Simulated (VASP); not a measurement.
Runs of VASP 6.6.1 on Ni5C2. The cell holds a slab with vacuum, 7 atoms: a = 2.492 Å, b = 2.492 Å, c = 24.136 Å, α = 90.00°, β = 90.00°, γ = 120.00°. The cell was built by a generator and needn't be a form met in nature.

```csv
level,potentials or basis,gap on the mesh (eV),moment (μB),largest force (eV/Å)
PBE+TS,"VASP PAW PBE potentials, release 64 (Ni, C)",none,3.44,0.48
PBE,"VASP PAW PBE potentials, release 64 (Ni, C)",none,3.44,0.26
PBE+D4,"VASP PAW PBE potentials, release 64 (Ni, C)",none,3.44,0.26
LDA,"VASP PAW LDA potentials, release 64 (Ni, C)",none,3.21,(a)
PBE+D3(BJ),"VASP PAW PBE potentials, release 64 (Ni, C)",none,3.44,0.26
```

Alike in all rows: task single point; spin collinear, ferromagnetic start; cell as given; k mesh 12 × 12 × 1; cutoff (eV) 520; smearing fermi-dirac 0.05 eV.

Fill in the values left out.

(a) 0.73.

Caveats: atom-pairwise D2, TS and ULG terms overbind metals (some runs).

A k mesh can miss the band edges.

A gap of «none» marks a metal or a gap under the smearing width.

Not every run made on this cell is shown here.

Run times: 5 timed runs behind this (inputs of 7 atoms) needed 5 to 6.8 min of wall time each (median 6.2 min), on one MPI rank of Intel Xeon 6975P-C (Granite Rapids). For example: LDA single point, 5 min; PBE+D3(BJ) single point, 6.4 min. This isn't a like-for-like benchmark. The hosts were shared with other jobs.
